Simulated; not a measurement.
NiCl$_{2}$: settings compared

The command:

```bash
dft run input.yaml --threads 1 --pin off --max-ram 2560MiB --backend cpu --events-out ev --progress --plain --runs-dir out
```

Input:

```yaml
crystal:
  lattice:
    - [5.72479483, 0.0, 0.0]
    - [0.0, 5.72479483, 0.0]
    - [0.0, 0.0, 3.76320348]
  atoms:
    - { symbol: Ni, position: [0.0, 0.0, 0.0], spin: 1.4 }
    - { symbol: Ni, position: [0.5, 0.5, 0.5], spin: -1.4 }
    - { symbol: Cl, position: [0.304, 0.304, 0.0] }
    - { symbol: Cl, position: [0.696, 0.696, 0.0] }
    - { symbol: Cl, position: [0.804, 0.196, 0.5] }
    - { symbol: Cl, position: [0.196, 0.804, 0.5] }
kpoints:
  mp_grid: { grid: [3, 3, 5], shift: [0, 0, 0] }
magnetization:
  spin_polarized: true
scf:
  occupations: { method: fermi_dirac, width: 0.0714 }
hamiltonian:
  pseudopotentials: { kind: paw }
  xc: pbe
basis:
  ecutwfc: 420
output:
  forces: true
  stress: true
  eigenvalues: true
  write_density: true
  write_potential: true
  elf: true
  volumetric_format: npy
```

Origin of the cell: a known structure type with other elements, at an estimated volume, so it need not be a known compound.

Output of this run (shortened):

```
SCF iter   1: F=—  HF=-16002.903486 eV  Δρ=1.49e-1  dr2=7.07e1  dr2_m=6.51e0  M=-0.000 μB ∫|m|=0.259 μB  defer=8
SCF iter   2: F=—  HF=-16001.466156 eV  Δρ=2.99e-2  dr2=2.64e0  dr2_m=3.03e-1  M=-0.000 μB ∫|m|=2.340 μB  defer=50
SCF iter   3: F=—  HF=-16000.889359 eV  Δρ=2.39e-2  dr2=2.00e0  dr2_m=2.37e-1  M=-0.000 μB ∫|m|=2.529 μB  defer=50
SCF iter   4: F=—  HF=-16000.580496 eV  Δρ=2.35e-2  dr2=7.46e-1  dr2_m=2.96e-1  M=-0.000 μB ∫|m|=3.247 μB  defer=56
SCF iter   5: F=—  HF=-16000.661629 eV  Δρ=1.30e-2  dr2=1.42e-1  dr2_m=1.40e-1  M=0.000 μB ∫|m|=3.283 μB  defer=56
[… 4 lines left out …]
SCF iter  10: F=—  HF=-16000.683953 eV  Δρ=2.66e-5  dr2=5.41e-6  dr2_m=1.40e-7  M=-0.000 μB ∫|m|=3.344 μB  defer=52
SCF iter  11: F=—  HF=-16000.683956 eV  Δρ=3.40e-5  dr2=2.89e-6  dr2_m=2.10e-7  M=0.000 μB ∫|m|=3.343 μB  defer=52
SCF iter  12: F=—  HF=-16000.683956 eV  Δρ=6.05e-6  dr2=1.15e-7  dr2_m=4.79e-9  M=0.000 μB ∫|m|=3.344 μB  defer=52
SCF iter  13: F=—  HF=-16000.683956 eV  Δρ=8.24e-6  dr2=2.02e-7  dr2_m=9.07e-9  M=-0.000 μB ∫|m|=3.343 μB  defer=52
SCF iter  14: F=-16000.683956 eV  HF=-16000.683956 eV  Δρ=1.90e-6  dr2=1.16e-8  dr2_m=1.92e-10  M=-0.000 μB ∫|m|=3.343 μB
SCF 1 converged in 14 iterations: F = -16000.683956 eV  dr2 = 1.16e-8
SCF converged after 14 iterations
Magnetization: -0.0000 μB (32.0000 up, 32.0000 down)
Absolute magnetization: 3.3424 μB (∫|ρ↑−ρ↓|, with the PAW one-centre terms)
Spin contamination: 1.7205 ħ² per cell (⟨S²⟩ above its minimum at these occupations)
Per-site moments (μB) at R_I (Å): [(1.403711, 1.015249), (-1.403728, 1.015249), (-0.055998, 1.015249), (-0.055998, 1.015249), (0.056005, 1.015249), (0.056005, 1.015249)]
Free energy (F): -16000.683956 eV
Harris-Foulkes:  -16000.683956 eV  (|F-HF|=1.04e-8)
Internal energy: -16000.682714 eV  (E = F + TS)
E sigma→0 (E₀):  -16000.683335 eV
Entropy (-TS):   -0.001242 eV (-0.207 meV/atom)
Fermi energy:    5.219371 eV
--- Per-component energies (eV) ---
  E_band       = -1064.657991
  E_kinetic    = 1192.583885
  E_local      = -11476.790150  (includes V_loc(G=0)·N_el)
  E_nonlocal   = 1400.803194
  E_hartree    = 4783.737516
  E_xc         = -589.309090
  E_vxc        = -695.033536  (∫ρ·V_xc dr)
  E_paw        = -5906.200974  (= ΣΔE_a)
  E_vpaw       = -1053.700243  (= ΣTr[D̂ρ^β])
  E_aug_tail   = 0.001448  (compensation charges beyond the density's cutoff)
  E_ewald      = -5405.508543
  E_smearing   = -0.001242  (= −TS)
  Σ components = -16000.683956   (vs F -16000.683956, Δ=0.00e0)
[… 2 lines left out …]
  atom   2  Ni     0.000000     0.000000     0.000000
  atom   3  Cl     0.090951     0.090951     0.000000
  atom   4  Cl    -0.090951    -0.090951     0.000000
  atom   5  Cl     0.090932    -0.090932     0.000000
  atom   6  Cl    -0.090932     0.090932     0.000000
  max |Σ_I F_I| component: 1.39e-17 eV/Å
--- Stress (GPa, compression-positive) ---
       -2.874778      -0.000003       0.000000
       -0.000003      -2.874778       0.000000
        0.000000       0.000000      -6.175839
  P = ⅓ Tr σ = -3.9751 GPa (-39.751 kbar)
```

The same input was run again with these changes:

1. `scf.occupations.method` fermi_dirac → methfessel_paxton; `scf.occupations.width` 0.0714 → 0.15
2. `scf.lower_state_search` default → "off"
3. `hamiltonian.xc` pbe → r2scan; `scf.occupations.width` 0.0714 → default; `scf.occupations.method` fermi_dirac → tetrahedron_uncorrected; `basis.ecutrho_ratio` default → 12
4. `kpoints.mp_grid.kspacing` default → 0.3; `scf.max_iter` default → 75

```
 run            end  SCF iterations  P (GPa)  max force component (eV/Å)  moment (μB)  ΔE(σ→0) (meV/atom)
base      converged              14    -3.98                       0.091         0.00                   0
   1      converged              15    -3.97                       0.091         0.00               -0.08
   2      converged              17    -3.98                       0.091         0.00                0.00
   3      converged              21    -4.59                       0.065         0.00                   –
   4  input refused               0        –                           –            –                   –
```

Energies are compared only where functional, datasets, charge and starting cell are the same.

Caveats of the base run: one start, so the magnetic state may not be the lowest.

Run 3: the cutoff lies below the datasets' advice.

Time of the base run: 7 s on 1 thread of Intel(R) Xeon(R) 6975P-C (Granite Rapids) (shared host), peak memory 0.47 GiB, from the program's own first density.
